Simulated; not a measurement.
Computed with an electronic-structure code, DFT PBE, scalar-relativistic, plane waves, PAW. All cells share a 420 eV cutoff and Γ-centred k meshes spaced at most about 0.3 Å⁻¹ (about 0.25 or finer for metals, 2π included). No spin polarisation.

Each guess is relaxed in cell and atoms at zero pressure, on a coarse mesh first where it starts far from rest and then on a converged one. The steps can't lower the symmetry of the start, but it can rise. Energies are static (0 K, no zero-point motion).

Two unrelaxed guesses for Sn₄P:

A.

```
CELL_PARAMETERS angstrom
-3.60027 3.60027 2.24455
3.60027 -3.60027 2.24455
3.60027 3.60027 -2.24455
ATOMIC_POSITIONS crystal
Sn 0.60000 0.20000 0.80000
Sn 0.80000 0.60000 0.40000
Sn 0.40000 0.80000 0.20000
Sn 0.20000 0.40000 0.60000
P 0.00000 0.00000 0.00000
```

B.

```
CELL_PARAMETERS angstrom
4.98024 0.00000 0.00000
0.00000 4.98024 0.00000
0.00000 0.00000 4.98024
ATOMIC_POSITIONS crystal
Sn 0.50000 0.50000 0.50000
Sn 0.00000 0.50000 0.50000
Sn 0.50000 0.00000 0.50000
Sn 0.50000 0.50000 0.00000
P 0.00000 0.00000 0.00000
```

Question: Do they relax into the same structure? If not, which is lower?

Answer: No. A ends lower, by 0.87 eV/atom. A: I4/m at 23.3 Å³/atom → I4/m at 25.6 Å³/atom; B: Pm-3m at 24.7 Å³/atom → Pm-3m at 35.5 Å³/atom. Counting Sn atoms around P (those within 1.25 times the shortest such distance or 1.15 times the sum of covalent radii, 1.27 where that leaves under three; a plus sign parts nearer from farther groups; the shortest distance is added where it exceeds 1.18 times the sum of covalent radii), the end of A has P 8 from 2.9 Å and the end of B has P 12+8 from 4.0 Å. End of A. Conventional cell: a = 8.349 Å, c = 3.674 Å. Around Sn lie 2 P at 2.93 Å, 6 Sn at 3.24–3.37 Å and 4 Sn at 3.67–3.71 Å; P has 8 Sn at 2.93 Å. End of B. Conventional cell: a = 5.618 Å. Sn on a site of symmetry m-3m has 6 Sn at 2.81 Å; around Sn on a site of symmetry 4/mmm lie 2 Sn at 2.81 Å, 4 P at 3.97 Å and 8 Sn at 3.97 Å; P is surrounded by 12 Sn at 3.97 Å (long against the sum of covalent radii).

Ends held by symmetry can be saddle points. Neither end is the lowest form computed: that has space group P-3m1 (No. 164) and lies 57 meV/atom below the better end. Even the lowest of the cells shown lies +0.11 eV/atom against the elements. P stands nearly free of neighbours here, and without spin polarisation the energy of such atoms comes out too high. Some types were kept out of the candidates beforehand, so the set may lack a known form.
